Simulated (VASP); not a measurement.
# Te2Mo in VASP: single point with PBEsol

Aim: the single point of Te2Mo with PBEsol.

Everything below comes from runs of VASP 6.6.1. Logs are shortened: lines on timing, memory, paths and dates and some standing lists are left out, and cuts for length are marked.

## Step 1: Starting point

The cell holds a slab with vacuum, 6 atoms: a = 3.542 Å, b = 3.542 Å, c = 45.534 Å, α = 90.00°, β = 90.00°, γ = 120.00°.

The cell was built by a generator and needn't be a form met in nature.

## Step 2: Single point, PBEsol

Input file INCAR:

```
PREC = Accurate ; ENCUT = 520
EDIFF = 1E-7 ; ISMEAR = 0
SIGMA = 0.01 ; LREAL = F
LASPH = T ; NELM = 100
ALGO = Fast ; ISIF = 2
LWAVE = F ; LCHARG = T
LDIPOL = T ; IDIPOL = 3
DIPOL = 0.5 0.5 0.307 ; GGA = PS
LELF = T ; LVHAR = T
LVACPOTAV = T ; NBANDS = 35
```

Input file KPOINTS:

```
Automatic mesh
0
Gamma
  12 12 1
```

Input file POSCAR:

```
Te2Mo
1.0
    3.5421960142      0.0000000000      0.0000000000
   -1.7710980071      3.0676317335      0.0000000000
    0.0000000000      0.0000000000     45.5343651168
Mo Te
2 4
Direct
    0.3333333333      0.6666666667      0.2291687355
    0.6666666667      0.3333333333      0.3857739303
    0.6666666667      0.3333333333      0.2685572025
    0.6666666667      0.3333333333      0.1897782937
    0.0000000000      0.0000000000      0.4251340549
    0.0000000000      0.0000000000      0.3463483235
```

Potentials or basis: VASP PAW PBE potentials, release 64 (Mo_sv, Te).

Started as:

```bash
> cat potpaw_PBE.64/Mo_sv/POTCAR potpaw_PBE.64/Te/POTCAR > POTCAR
> mpirun -np 1 vasp_std > vasp.out
```

OUTCAR:

```text
PREC = Accurate
   ENCUT = 520
   EDIFF = 1E-7
   ISMEAR = 0
   LREAL = F
   LASPH = T
   NELM = 100
   ISIF = 2
   GGA = PS

 ion  position               nearest neighbor table
   1  0.333  0.667  0.229-   3 2.72   3 2.72   3 2.72   4 2.72   4 2.72   4 2.72
   2  0.667  0.333  0.386-   5 2.72   5 2.72   5 2.72   6 2.72   6 2.72   6 2.72
   3  0.667  0.333  0.269-   1 2.72   1 2.72   1 2.72   4 3.59
   4  0.667  0.333  0.190-   1 2.72   1 2.72   1 2.72   3 3.59
   5  0.000  0.000  0.425-   2 2.72   2 2.72   2 2.72   6 3.59
   6  0.000  0.000  0.346-   2 2.72   2 2.72   2 2.72   5 3.59

  LATTYP: Found a hexagonal cell.
 ALAT       =     3.5421960142
 C/A-ratio  =    12.8548405944

  Lattice vectors:

 A1 = (   3.5421960142,   0.0000000000,   0.0000000000)
 A2 = (  -1.7710980071,   3.0676317335,   0.0000000000)
 A3 = (   0.0000000000,   0.0000000000,  45.5343651168)

Analysis of symmetry for initial positions (statically):
=====================================================================
 Subroutine PRICEL returns:
 Original cell was already a primitive cell.

 Routine SETGRP: Setting up the symmetry group for a
 hexagonal supercell.

 Subroutine GETGRP returns: Found  6 space group operations
 (whereof  6 operations were pure point group operations)
 out of a pool of 24 trial point group operations.

The static configuration has the point symmetry C_3v.

Analysis of symmetry for dynamics (positions and initial velocities):
=====================================================================
 Subroutine PRICEL returns:
 Original cell was already a primitive cell.

 Routine SETGRP: Setting up the symmetry group for a
 hexagonal supercell.

 Subroutine GETGRP returns: Found  6 space group operations
 (whereof  6 operations were pure point group operations)
 out of a pool of 24 trial point group operations.

The dynamic configuration has the point symmetry C_3v.

 Subroutine INISYM returns: Found  6 space group operations
 (whereof  6 operations are pure point group operations),
 and found     1 'primitive' translations

----------------------------------------------------------------------------------------

                                     Primitive cell

  volume of cell :     494.7834

  direct lattice vectors                    reciprocal lattice vectors
     3.542196014  0.000000000  0.000000000     0.282310746  0.162992185  0.000000000
    -1.771098007  3.067631733  0.000000000     0.000000000  0.325984371  0.000000000
     0.000000000  0.000000000 45.534365117     0.000000000  0.000000000  0.021961435

  length of vectors
     3.542196014  3.542196014 45.534365117     0.325984371  0.325984371  0.021961435

  position of ions in fractional coordinates (direct lattice)
     0.333333333  0.666666667  0.229168735
     0.666666667  0.333333333  0.385773930
     0.666666667  0.333333333  0.268557202
     0.666666667  0.333333333  0.189778294
     0.000000000  0.000000000  0.425134055
     0.000000000  0.000000000  0.346348324

  ion indices of the primitive-cell ions
   primitive index   ion index
                 1           1
                 2           2
                 3           3
                 4           4
                 5           5
                 6           6

----------------------------------------------------------------------------------------

 KPOINTS: Automatic mesh

Automatic generation of k-mesh.
 Grid dimensions read from file:
 generate k-points for:   12   12    1

 Generating k-lattice:

  Cartesian coordinates                     Fractional coordinates (reciprocal lattice)
     0.023525896  0.013582682  0.000000000     0.083333333 -0.000000000  0.000000000
     0.000000000  0.027165364  0.000000000     0.000000000  0.083333333  0.000000000
     0.000000000  0.000000000  0.021961435     0.000000000  0.000000000  1.000000000

  Length of vectors
     0.027165364  0.027165364  0.021961435

  Shift w.r.t. Gamma in fractional coordinates (k-lattice)
     0.000000000  0.000000000  0.000000000

 Subroutine IBZKPT returns following result:
 ===========================================

 Found     19 irreducible k-points:

 Following reciprocal coordinates:
            Coordinates               Weight
  0.000000  0.000000  0.000000      1.000000
  0.083333  0.000000  0.000000      6.000000
  0.166667  0.000000  0.000000      6.000000
  0.250000  0.000000  0.000000      6.000000
  0.333333  0.000000  0.000000      6.000000
  0.416667  0.000000  0.000000      6.000000
[... 11 lines left out ...]
  0.333333  0.250000  0.000000     12.000000
  0.333333  0.333333  0.000000      2.000000
   k-points           NKPTS =     19   k-points in BZ     NKDIM =     19   number of bands    NBANDS=     35
   number of dos      NEDOS =    301   number of ions     NIONS =      6
   total plane-waves  NPLWV = 274400
   dimension x,y,z NGX =    28 NGY =   28 NGZ =  350
   dimension x,y,z NGXF=    56 NGYF=   56 NGZF=  700
   ions per type =               2   4
   NGX,Y,Z   is equivalent  to a cutoff of  13.14, 13.14, 12.78 a.u.
   NGXF,Y,Z  is equivalent  to a cutoff of  26.28, 26.28, 25.56 a.u.
 SYSTEM =  unknown system
   PREC   = accura    normal or accurate (medium, high low for compatibility)
   ISTART =      0    job   : 0-new  1-cont  2-samecut
   ICHARG =      2    charge: 1-file 2-atom 10-const
   ISPIN  =      1    spin polarized calculation?
   LNONCOLLINEAR =      F non collinear calculations
   LSORBIT =      F    spin-orbit coupling
   LASPH  =      T    aspherical Exc in radial PAW
   ENCUT  =  520.0 eV  38.22 Ry    6.18 a.u.   6.59  6.59 84.66*2*pi/ulx,y,z
   NELM   =    100;   NELMIN=  2; NELMDL= -5     # of ELM steps
   EDIFF  = 0.1E-06   stopping-criterion for ELM
   LREAL  =      F    real-space projection
   EDIFFG = 0.1E-05   stopping-criterion for IOM
   NSW    =      0    number of steps for IOM
   IBRION =     -1    ionic relax: 0-MD 1-quasi-New 2-CG
   NFREE  =      0    steps in history (QN), initial steepest desc. (CG)
   ISIF   =      2    stress and relaxation
   ISYM   =      2    0-nonsym 1-usesym 2-fastsym
   POTIM  = 0.5000    time-step for ionic-motion
   TEBEG  =    0.0;   TEEND  =   0.0 temperature during run
   PSTRESS=    0.0 pullay stress
   NELECT =      52.0000    total number of electrons
   NUPDOWN=      -1.0000    fix difference up-down
   EMIN   =  10.00;   EMAX   =-10.00  energy-range for DOS
   EFERMI =   0.00;   METHOD = LEGACY
   ISMEAR =     0;   SIGMA  =   0.01  broadening in eV -4-tet -1-fermi 0-gaus
   EFERMI_NEDOS =   21; number of points for ismear=-14 and -15
   IALGO  =     68    algorithm
   IMIX   =      4    mixing-type and parameters
     AMIX     =   0.40;   BMIX     =  1.00
     AMIX_MAG =   1.60;   BMIX_MAG =  1.00
  volume/ion in A,a.u.               =      82.46       556.49
  Fermi-wavevector in a.u.,A,eV,Ry     =   0.772570  1.459945  8.120824  0.596864
  Thomas-Fermi vector in A             =   1.874229
   LORBIT       =      0    0 simple, 1 ext, 2 COOP (PROOUT), +10 PAW based schemes
   GGA     = PS    functional components
   LHFCALC =     F    Hartree Fock is set to
   AEXX    =    0.0000 exact exchange contribution
   IVDW    =     0    specifies the selected vdW correction
   LEPSILON=     F    determine dielectric tensor
   LRPA    =     F    only Hartree local field effects (RPA)
 non-spin polarized calculation
 RMM-DIIS sequential band-by-band and
 Gauss-broadening in eV      SIGMA  =   0.01
  energy-cutoff  :      520.00
  volume of cell :      494.78
 maximum number of plane-waves:     13501
 NGX is ok and might be reduce to    28
   NGX = 13   NGY = 13   NGZ =169

 number of electron      52.0000004 magnetization

 dipolmoment           0.000000      0.000000     -0.003196 electrons x Angstroem

 Free energy of the ion-electron system (eV)
  ---------------------------------------------------
  ext. energy  EPLUGINS =         0.00000000
  ---------------------------------------------------
  free energy    TOTEN  =       -39.26745422 eV

  energy without entropy =      -39.26745422  energy(sigma->0) =      -39.26745422

 E-fermi :  -0.8863     XC(G=0):  -3.4757

 val. band max:       -1.0373958043   @ k =   0.0000   0.0000   0.0000
 cond. band min:      -0.0439111275   @ k =   0.3333   0.3333   0.0000
 fundamental gap:      0.9934846768
 Fermi energy:        -0.8863054416

 k-point     1 :       0.0000    0.0000    0.0000
  band No.  band energies     occupation
      1     -61.6903      2.00000
      2     -61.6409      2.00000
      3     -35.8753      2.00000
      4     -35.8247      2.00000
      5     -35.7601      2.00000
      6     -35.7601      2.00000
[... 27 lines left out ...]
     34       2.3578      0.00000
     35       3.3579      0.00000

 k-point     2 :       0.0833    0.0000    0.0000
  band No.  band energies     occupation
      1     -61.6897      2.00000
      2     -61.6403      2.00000
      3     -35.8735      2.00000
      4     -35.8228      2.00000
      5     -35.7684      2.00000
      6     -35.7621      2.00000
[... 27 lines left out ...]
     34       2.1875      0.00000
     35       3.5144      0.00000

 k-point     3 :       0.1667    0.0000    0.0000
  band No.  band energies     occupation
      1     -61.6880      2.00000
      2     -61.6387      2.00000
      3     -35.8685      2.00000
      4     -35.8178      2.00000
      5     -35.7910      2.00000
      6     -35.7673      2.00000
[... 27 lines left out ...]
     34       2.3586      0.00000
     35       3.8502      0.00000
[... 533 lines left out ...]
 k-point    18 :       0.3333    0.2500    0.0000
  band No.  band energies     occupation
      1     -61.6804      2.00000
      2     -61.6311      2.00000
      3     -35.8618      2.00000
      4     -35.8454      2.00000
      5     -35.8234      2.00000
      6     -35.8133      2.00000
[... 27 lines left out ...]
     34       2.8641      0.00000
     35       3.6176      0.00000

 k-point    19 :       0.3333    0.3333    0.0000
  band No.  band energies     occupation
      1     -61.6801      2.00000
      2     -61.6308      2.00000
      3     -35.8535      2.00000
      4     -35.8445      2.00000
      5     -35.8368      2.00000
      6     -35.8050      2.00000
[... 27 lines left out ...]
     34       2.9322      0.00000
     35       3.5391      0.00000

------------------------ aborting loop because EDIFF is reached ----------------------------------------

 vacuum level on the upper side and lower side of the slab       (xc-potential included)        -0.121        -0.087

  FORCE on cell =-STRESS in cart. coord.  units (eV):
  Direction    XX          YY          ZZ          XY          YZ          ZX
  --------------------------------------------------------------------------------------
  -------------------------------------------------------------------------------------
  Total       -2.1878884     -2.1878884     -0.8252129      0.0000000      0.0000000      0.0000000
  in kB       -7.0846867     -7.0846867     -2.6721541      0.0000000      0.0000000      0.0000000
  external PRESSURE =      -5.6138425 kB  Pullay stress =       0.0000000 kB

 VOLUME and BASIS-vectors are now :
 -----------------------------------------------------------------------------
  energy-cutoff  :      520.00
  volume of cell :      494.78
      direct lattice vectors                 reciprocal lattice vectors
     3.542196014  0.000000000  0.000000000     0.282310746  0.162992185  0.000000000
    -1.771098007  3.067631733  0.000000000     0.000000000  0.325984371  0.000000000
     0.000000000  0.000000000 45.534365117     0.000000000  0.000000000  0.021961435

 POSITION                                       TOTAL-FORCE (eV/Angst)
 -----------------------------------------------------------------------------------
     -0.00000      2.04509     10.43505         0.000000     -0.000000     -0.006947
      1.77110      1.02254     17.56597        -0.000000      0.000000      0.010082
      1.77110      1.02254     12.22858         0.000000      0.000000     -0.059984
      1.77110      1.02254      8.64143         0.000000      0.000000      0.099199
      0.00000      0.00000     19.35821         0.000000     -0.000000     -0.100823
      0.00000      0.00000     15.77075         0.000000      0.000000      0.058472
 -----------------------------------------------------------------------------------
    total drift:                                0.000000     -0.000000     -0.000271

  FREE ENERGIE OF THE ION-ELECTRON SYSTEM (eV)
  ---------------------------------------------------
  free  energy   TOTEN  =       -39.2674542172 eV

  energy  without entropy=      -39.2674542172  energy(sigma->0) =      -39.26745422

 vacuum level on the upper side and lower side of the slab         3.855         3.908
```

It took 12 min on 1 thread of Intel Xeon Platinum 8488C (Sapphire Rapids), shared host; peak memory 0.76 GiB.

What came out:

```yaml
Free_energy: -39.2675 eV
Largest_force: 0.101 eV/Å
Band_gap_on_the_k_mesh: 0.99 eV, indirect (least direct gap 1.03 eV)
Ionisation_potential_of_the_upper_face: 4.89 eV
```

Forces in eV/Å, atoms in the order of the input:
```
Mo   0.000  0.000 -0.007
Mo   0.000  0.000  0.010
Te   0.000  0.000 -0.060
Te   0.000  0.000  0.099
Te   0.000  0.000 -0.101
Te   0.000  0.000  0.058
```

Caveat: the PAW data sets were made with another functional, which shifts forces and pressure a little; spin-orbit coupling is left out, which moves the levels of the heavy elements.
